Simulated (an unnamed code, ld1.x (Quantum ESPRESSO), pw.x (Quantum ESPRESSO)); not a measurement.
**From atom to crystal: PAW potential for Pm (Z = 61)**

Pm, PAW, made with ld1.x (Quantum ESPRESSO) 7.5 (PBEsol, scalar-relativistic). Core [Kr] 4d10, reference 4f5 5s2 5p6 5d0 6s2 6p0. Waves: 5s (bound): rcut 1.85, rcutus 2.15 bohr; 6s (bound): rcut 1.85, rcutus 2.15 bohr; 5p (bound): rcut 2.55, rcutus 2.95 bohr; 6p (bound, empty): rcut 2.55, rcutus 2.95 bohr; 5d (bound, empty): rcut 3.35, rcutus 4.40 bohr; 5d channel at 3 Ry: rcut 3.35, rcutus 4.40 bohr; 4f (bound): rcut 1.25, rcutus 1.60 bohr; 4f channel at 1.4 Ry: rcut 1.25, rcutus 1.60 bohr. Local part: all-electron potential smoothed inside 2.60 bohr (lloc = -1). Core correction: Bessel-smoothed model core inside 0.75 bohr. Augmentation charge: PSQ, inside the norm-conserving radii.

Crystal test: sc Pm in pw.x 7.5, no spin, 13³ k-points, Fermi–Dirac smearing 0.01 Ry, cutoffs 110/880 Ry. The lattice is a test structure that the element need not adopt, and mesh and smearing are coarse. Spin polarisation and strong correlation are left out, which matters for this element.

pw.x input:

```
&control
  calculation='scf', prefix='x', pseudo_dir='./', outdir='./tmp', tstress=.true., disk_io='none'
/
&system
  ibrav=0, nat=1, ntyp=1, ecutwfc=110, ecutrho=880, nbnd=15,
  occupations='smearing', smearing='fd', degauss=0.01
/
&electrons
  conv_thr=1e-09, mixing_beta=0.4, electron_maxstep=70
/
ATOMIC_SPECIES
Pm 1.0 Pm.UPF
CELL_PARAMETERS angstrom
  2.53699647 0.00000000 0.00000000
  0.00000000 2.53699647 0.00000000
  0.00000000 0.00000000 2.53699647
ATOMIC_POSITIONS crystal
Pm 0.0000 0.0000 0.0000
K_POINTS automatic
13 13 13 0 0 0
```

```bash
pw.x < Pm.scf.in > Pm.scf.out
```

Problem. How does the run end?

Solution. Failed (cdiaghg: S matrix not positive definite). The atomic test gives a lowest overlap eigenvalue of -2.96 in the p channel. The largest radius (4.40 bohr) exceeds half the bond length (2.40 bohr), so the spheres overlap, which is one possible source of error among others. The ghost test of this file was not conclusive. Its overlap operator is not positive definite. Atomic configuration tests: test run stopped at test 1 of 7 (negative rho). The log shows:

```
Message from routine setup:
     using ibrav=0 with symmetry is DISCOURAGED, use correct ibrav instead
     lattice parameter (alat)  =       4.7942  a.u.
     unit-cell volume          =     110.1936 (a.u.)^3
     number of electrons       =        15.00
     number of Kohn-Sham states=           15
     kinetic-energy cutoff     =     110.0000  Ry
     charge density cutoff     =     880.0000  Ry
     scf convergence threshold =      1.0E-09
     Exchange-correlation= SLA  PW   PSX  PSC
     number of k points=    84  Fermi-Dirac smearing, width (Ry)=  0.0100
     Error in routine cdiaghg (38):
     S matrix not positive definite
```
